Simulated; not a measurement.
# ZrSi2 (MoSi2 type): a single-point run

The task is a single-point run on ZrSi2 (MoSi2 type). The structure is shown as the input types it.

Computed with an electronic-structure code (DFT PBE, scalar-relativistic, plane waves, PAW, unless a step's input says otherwise).

1 further run of the same task is left out (it didn't finish). Runs told in other sessions of the task aren't counted.

### Step 1. The starting structure

Symmetry: I4/mmm, No. 139, tetragonal system. Conventional cell: a = 3.288 Å, b = 3.288 Å, c = 9.170 Å, α = 90.00°, β = 90.00°, γ = 90.00°. Around Zr (site symmetry 4/mmm) lie 10 Si at 2.84 to 2.91 Å. Around Si (site symmetry 4mm) lie 4 Si at 2.57 Å and 5 Zr at 2.84 to 2.91 Å.

As a file:

```
Zr Si
1.0
    -1.64386    1.64386    4.58521
     1.64386   -1.64386    4.58521
     1.64386    1.64386   -4.58521
Zr Si
1 2
Cartesian
  0.0000 0.0000 0.0000
  0.0000 0.0000 2.8432
  0.0000 0.0000 6.3272
```

### Step 2. Running it

The input, input.yaml:

```yaml
crystal:
  lattice:
    - [-1.6438588907, 1.6438588907, 4.5852081499]
    - [1.6438588907, -1.6438588907, 4.5852081499]
    - [1.6438588907, 1.6438588907, -4.5852081499]
  atoms:
    - { symbol: Zr, position: [0.0, 0.0, 0.0] }
    - { symbol: Si, position: [0.3100427431, 0.3100427431, 0.0] }
    - { symbol: Si, position: [0.6899572569, 0.6899572569, 0.0] }
basis:
  ecutwfc: 420
  ecutrho_ratio: 4
kpoints:
  mp_grid: { grid: [14, 14, 14] }
hamiltonian:
  xc: pbe
scf:
  occupations: { method: methfessel_paxton, width: 5.0 }
  max_iter: 80
output:
  forces: true
  stress: true
```

On the command line:

```
$ dft run input.yaml --threads 2 --pin off --max-ram 2662MiB --backend cpu --events-out ev --progress --plain --runs-dir out
```

What happens when this is run?

The run converged and reported no error. Convergence says nothing about whether the input makes sense.

The suspect setting: scf.occupations.method is methfessel_paxton; scf.occupations.width is 5.0. Occupations are smeared over electronvolts, wider than many features of the bands.

Run again and compare: set scf.occupations.method to gaussian and scf.occupations.width to 0.05.

Of two timed runs behind this (inputs of 3 atoms), the shorter took 7 s of wall time and the longer 36 s, on 2 threads of Arm Neoverse V1. Among them: PBE single point, 36 s. The hosts were shared with other jobs. The program was a development build.
